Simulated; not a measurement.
Theory: DFT PBE, scalar-relativistic, plane waves, PAW, and for the lanthanide a 4f-in-core norm-conserving potential. Settings: cutoff 690 eV, Γ-centred meshes spaced at most about 0.3 Å⁻¹, and about 0.25 Å⁻¹ or finer for metals (2π included), Gaussian smearing. No spin polarisation in the final relaxations.

Temperature and zero-point effects are left out.

Compare these two cells of TmH3, each relaxed at this level.

1.

```
Tm H
1.0
     4.03884    0.00000    0.00000
     0.00000    4.03884    0.00000
     0.00000    0.00000    4.03884
Tm H
2 6
Direct
  0.00000 0.00000 0.00000
  0.50000 0.50000 0.50000
  0.25000 0.00000 0.50000
  0.50000 0.75000 0.00000
  0.75000 0.00000 0.50000
  0.50000 0.25000 0.00000
  0.00000 0.50000 0.75000
  0.00000 0.50000 0.25000
```

2.

```
Tm H
1.0
    -2.12501    2.12501    2.12501
     2.12501   -2.12501    2.12501
     2.12501    2.12501   -2.12501
Tm H
1 3
Direct
  0.00000 0.00000 0.00000
  0.00000 0.50000 0.50000
  0.50000 0.00000 0.50000
  0.50000 0.50000 0.00000
```

Question: Which would you expect to be lower, and how large is the difference?

Answer: Cell 1 is lower, by 0.50 eV/atom. Cell 1 has the A15 type, space group Pm-3n (No. 223), 8.2 Å³/atom and a gap of 0.49 eV on its mesh; cell 2 has space group Im-3m (No. 229), 9.6 Å³/atom and no gap. Counting H atoms around Tm (those within 1.25 times the shortest such distance or 1.15 times the sum of covalent radii, 1.27 where that leaves under three), cell 1 has Tm 12 and cell 2 has Tm 6. The denser one is the lower, and pressure would at first widen the difference. Both come from invented guesses.

Kohn–Sham gaps at this level usually fall short of measured ones. The zero gap of Im-3m may come from the functional, which often closes small gaps. With hydrogen, zero-point motion can shift such differences by 10 meV/atom or more. With atoms moved at random, Pm-3n came back. Other cells relaxed within their symmetry can be saddle points.

The lanthanide is trivalent by construction, without f bands, f moments or other valences.

Of two of the runs behind this (PBE cell relaxation; inputs of 4 to 8 atoms), the shorter took 66 s of wall time and the longer 68 s, on one thread of Intel Xeon at 2.5 GHz (Skylake/Cascade Lake). Launch command: `dft run input.yaml --threads 1 --pin off --max-ram 2560MiB --backend cpu --events-out ev --progress --plain --runs-dir out`. The hosts were shared, and the program was a development build.
